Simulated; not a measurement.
## Structure search for PrGa2Sb3

Level of theory: DFT PBE, scalar-relativistic, plane waves, PAW, and for the lanthanide a 4f-in-core norm-conserving potential. Settings: cutoff 660 eV, Γ-centred meshes spaced at most about 0.3 Å⁻¹, and about 0.25 Å⁻¹ or finer for metals (2π included), Gaussian smearing. No spin polarisation.

Energies over the elements count from the elements' standard structures at the same level, with no fitted energy shifts.

Temperature and zero-point effects are left out. Larger cells and other orderings weren't all tried, so the list isn't exhaustive. Spin–orbit coupling, which can matter for Sb, is left out.

Invented guesses were relaxed alike, and ends that match in structure were merged. ΔE counts from the first row. Coordination counts Sb atoms around Ga and Pr (those within 1.25 times the shortest such distance or 1.15 times the sum of covalent radii; a plus sign parts nearer from farther groups). The ends were matched against large subsets of the Crystallography Open Database and the Materials Project, so a missing match doesn't prove that a structure is unreported.

| # | reached from | type and space group | atoms | Å³/atom | coordination | ΔE (meV/atom) | gap on mesh (eV) | in databases |
| --- | --- | --- | --- | --- | --- | --- | --- | --- |
| 1 | Zr2CuSb3 type (P-4m2) | P-4m2 (No. 115) | 6 | 26.5 | Pr 8, Ga 1+6 | 0 | 0.00 | no match |
| 2 | LaGa3Pd2 type (P6/mmm) | P6/mmm (No. 191) | 6 | 27.6 | Pr 12, Ga 6 | 273 | 0.00 | no match |
| 3 | random cell | I4/mmm (No. 139) | 6 | 30.8 | Pr 12, Ga 2+2 | 482 | 0.00 | no match |

The lowest: Space group P-4m2 (No. 115), tetragonal, a = 4.515 Å, c = 7.790 Å. Pr has 8 Sb at 3.19–3.38 Å and 4 Ga at 3.34 Å; Ga has 1 Sb at 2.81 Å, 6 Sb at 3.19–3.34 Å and 2 Pr at 3.34 Å; around Sb on a site of symmetry -4m2 lie 4 Pr at 3.19 Å, 4 Ga at 3.34 Å and 4 Sb at 3.38 Å; Sb on a site of symmetry 2mm is surrounded by 1 Ga at 2.81 Å, 4 Ga at 3.19 Å, 2 Pr at 3.38 Å and 2 Sb at 3.38 Å. Its energy over the elements is −0.30 eV/atom. A negative formation energy is needed for stability but isn't enough: competing phases decide. An observed structure of this formula, if there is one, may be missing.

```
CELL_PARAMETERS angstrom
4.51472 0.00000 0.00000
0.00000 4.51472 0.00000
0.00000 0.00000 7.78990
ATOMIC_POSITIONS crystal
Pr 0.00000 0.00000 0.00000
Ga 0.00000 0.50000 0.68352
Ga 0.50000 0.00000 0.31648
Sb 0.50000 0.50000 0.00000
Sb 0.00000 0.50000 0.32255
Sb 0.50000 0.00000 0.67745
```

The second: Space group P6/mmm (No. 191), hexagonal, a = 6.244 Å, c = 4.911 Å. Pr has 6 Ga at 3.61 Å and 12 Sb at 3.97 Å; Ga has 6 Sb at 3.05 Å, 3 Ga at 3.61 Å and 3 Pr at 3.61 Å; Sb has 4 Ga at 3.05 Å, 4 Sb at 3.12 Å and 4 Pr at 3.97 Å. Counting Sb atoms around Ga and Pr, the first has Pr 8, Ga 1+6 and the second has Pr 12, Ga 6. Cells relaxed within their symmetry can be saddle points.

```
Pr Ga Sb
1.0
     6.24444    0.00000    0.00000
    -3.12222    5.40785    0.00000
     0.00000    0.00000    4.91149
Pr Ga Sb
1 2 3
Direct
  0.00000 0.00000 0.00000
  0.33333 0.66667 0.00000
  0.66667 0.33333 0.00000
  0.50000 0.00000 0.50000
  0.50000 0.50000 0.50000
  0.00000 0.50000 0.50000
```

Some types were kept out of the candidates beforehand, so the set may lack a known form.

The lanthanide is trivalent by construction, without f bands, f moments or other valences. The reference runs of the other elements, and any phases without the lanthanide, used 420 eV, which shifts energies against them by under 10 meV/atom. The lanthanide's reference is the lowest of its hcp, dhcp and fcc cells.
